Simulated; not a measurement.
Computed with an electronic-structure code (plane waves, PAW, 420 eV cutoff): PBEsol, scalar-relativistic, collinear spin, Γ-centred 12×12×6 mesh, 0.05 eV Gaussian smearing; PAW files: the program's generated set soft_2.

The calculation on CoX2, where X is one element, gave:

```
Space group                                           : P-3m1 (No. 164)
Conventional cell                                     : a = 3.241 Å, b = 3.241 Å, c = 5.007 Å, α = 90.00°, β = 90.00°, γ = 120.00°
Volume                                                : 15.18 Å³/atom
Band gap                                              : zero (metallic)
Density of states at the Fermi level                  : 0.58 states/(eV·atom)
Magnetic state                                        : non-magnetic (the starting moments died out)
Site spin moments                                     : none
Formation energy from the elements (0 K, uncorrected) : -0.07 eV/atom
Bulk modulus (Birch–Murnaghan)                        : 104 GPa
```

Sites: Co on 1a, X on 2d.

Which element is X?
A. Ga
B. Ge
C. As
D. Se

C. X is As, so the compound is CoAs2.

This is a trial structure; measured cells of the compound in the Crystallography Open Database are in space group P21/c.

The starting moments died out; a magnetic state reached from other starts isn't excluded.

Cost: 5 of the runs behind this (inputs of 3 atoms) needed 26 to 39 s of wall time each (median 36 s), on 4 threads (processor not recorded). Launch command: `dft run input.yaml --threads 4 --pin off --max-ram 4096MiB --backend cpu --events-out ev --progress --plain --runs-dir out`. The program was a development build.
